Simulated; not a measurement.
Theory: DFT PBE, scalar-relativistic, plane waves, PAW. Settings: cutoff 420 eV, Γ-centred meshes spaced at most about 0.3 Å⁻¹, and about 0.25 Å⁻¹ or finer for metals (2π included), Gaussian smearing. No spin polarisation.

These are static total energies at zero pressure.

Compare these two cells of Be3AgS4, each relaxed at this level.

A.

```cif
data_structure
_symmetry_space_group_name_H-M 'Pm-3m'
_symmetry_Int_Tables_number 221
_cell_length_a 4.8549
_cell_length_b 4.8549
_cell_length_c 4.8549
_cell_angle_alpha 90.000
_cell_angle_beta 90.000
_cell_angle_gamma 90.000
_cell_volume 114.43
loop_
_atom_site_label
_atom_site_type_symbol
_atom_site_symmetry_multiplicity
_atom_site_Wyckoff_symbol
_atom_site_fract_x
_atom_site_fract_y
_atom_site_fract_z
_atom_site_occupancy
Be1 Be 3 c 0.00000 0.50000 0.50000 1
Ag1 Ag 1 b 0.50000 0.50000 0.50000 1
S1 S 3 d 0.50000 0.00000 0.00000 1
S2 S 1 a 0.00000 0.00000 0.00000 1
```

B.

```cif
data_structure
_symmetry_space_group_name_H-M 'I-43m'
_symmetry_Int_Tables_number 217
_cell_length_a 6.1788
_cell_length_b 6.1788
_cell_length_c 6.1788
_cell_angle_alpha 90.000
_cell_angle_beta 90.000
_cell_angle_gamma 90.000
_cell_volume 235.89
loop_
_atom_site_label
_atom_site_type_symbol
_atom_site_symmetry_multiplicity
_atom_site_Wyckoff_symbol
_atom_site_fract_x
_atom_site_fract_y
_atom_site_fract_z
_atom_site_occupancy
Be1 Be 6 b 0.00000 0.00000 0.50000 1
Ag1 Ag 2 a 0.00000 0.00000 0.00000 1
S1 S 8 c 0.77718 0.22282 0.22282 1
```

**Question.** Which is lower in energy, and by how much?

**Answer.** A is lower, by 193 meV/atom. A has space group Pm-3m (No. 221), 14.3 Å³/atom and no gap on its mesh; B has Be and Ag ordered on caesium chloride sites, space group I-43m (No. 217), 14.7 Å³/atom and no gap. Counting S atoms around Ag and Be (those within 1.25 times the shortest such distance or 1.15 times the sum of covalent radii, 1.27 where that leaves under three; a plus sign parts nearer from farther groups; the shortest distance is added where it exceeds 1.18 times the sum of covalent radii), A has Be 4 from 2.4 Å, Ag 12+8 from 3.4 Å and B has Be 8 from 2.6 Å, Ag 4+4. Even the lower one lies +0.26 eV/atom against the reference forms of the elements (uncorrected), so neither is stable at this level. Both come from invented guesses.

In Pm-3m, I-43m an odd number of electrons in the primitive cell allows no gap without spin; a larger cell or a magnetic state could open one. A magnetic state wasn't ruled out in cells without spin, among them Pm-3m, I-43m. Cells relaxed within their symmetry can be saddle points.
